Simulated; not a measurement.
Level of theory: DFT PBE, scalar-relativistic, plane waves, PAW. Settings: cutoff 420 eV, Γ-centred meshes spaced at most about 0.3 Å⁻¹, and about 0.25 Å⁻¹ or finer for metals (2π included), Gaussian smearing. No spin polarisation.

Each guess is relaxed in cell and atoms at zero pressure, on a coarse mesh first where it starts far from rest and then on a converged one. The steps can't lower the symmetry of the start, but it can rise. Energies are static (0 K, no zero-point motion).

Two unrelaxed guesses for Rb2Si2S:

A.

Space group P4/mmm (No. 123). a = 5.119 Å, b = 5.119 Å, c = 6.253 Å, α = 90.00°, β = 90.00°, γ = 90.00°
```csv
atom,site,symmetry,x,y,z
Rb,1a,4/mmm,0.0000,0.0000,0.0000
Rb,1d,4/mmm,0.5000,0.5000,0.5000
Si,2f,mmm.,0.0000,0.5000,0.0000
S,1c,4/mmm,0.5000,0.5000,0.0000
```

B.

Space group P-3m1 (No. 164). a = 4.972 Å, b = 4.972 Å, c = 8.117 Å, α = 90.00°, β = 90.00°, γ = 120.00°
```tsv
atom	site	symmetry	x	y	z
Rb	2d	3m.	0.6667	0.3333	0.2490
Si	2d	3m.	0.6667	0.3333	0.6305
S	1a	-3m.	0.0000	0.0000	0.0000
```

Question: Which guess leads to the lower structure, and by how much?

Answer: B ends lower, by 0.98 eV/atom. A: P4/mmm at 32.8 Å³/atom → P4/mmm at 43.4 Å³/atom; B: P-3m1 at 34.7 Å³/atom → P-3m1 at 32.2 Å³/atom. Counting S or Si atoms around Rb (for each partner element, those within 1.25 times its shortest distance or 1.15 times the sum of covalent radii, where it is the nearest in units of that sum or under 1.3; a plus sign parts groups by distance over the sum of covalent radii; a slash parts the counts of unlike sites), the end of A has Rb 2/4+4 and the end of B has Rb 3+4. The end of B holds Si–Si nets (shortest 2.39 Å); in the end of A the shortest Si–Si distance is 4.13 Å. End of A. Conventional cell: a = 5.840 Å, c = 6.366 Å. Rb on its first site has 4 Si at 2.92 Å and 4 S at 4.13 Å; around Si lie 2 Rb at 2.92 Å and 2 S at 2.92 Å; around S lie 4 Si at 2.92 Å and 2 Rb at 3.18 Å; 1 more site not described. End of B. Conventional cell: a = 4.043 Å, c = 11.376 Å. Rb is surrounded by 3 S at 3.12 Å, 4 Si at 3.87–4.09 Å and 6 Rb at 4.04 Å; Si is surrounded by 3 Si at 2.39 Å; S has 6 Rb at 3.12 Å.

Ends held by symmetry can be saddle points. A magnetic state wasn't ruled out in cells without spin, among them P-3m1, P4/mmm.
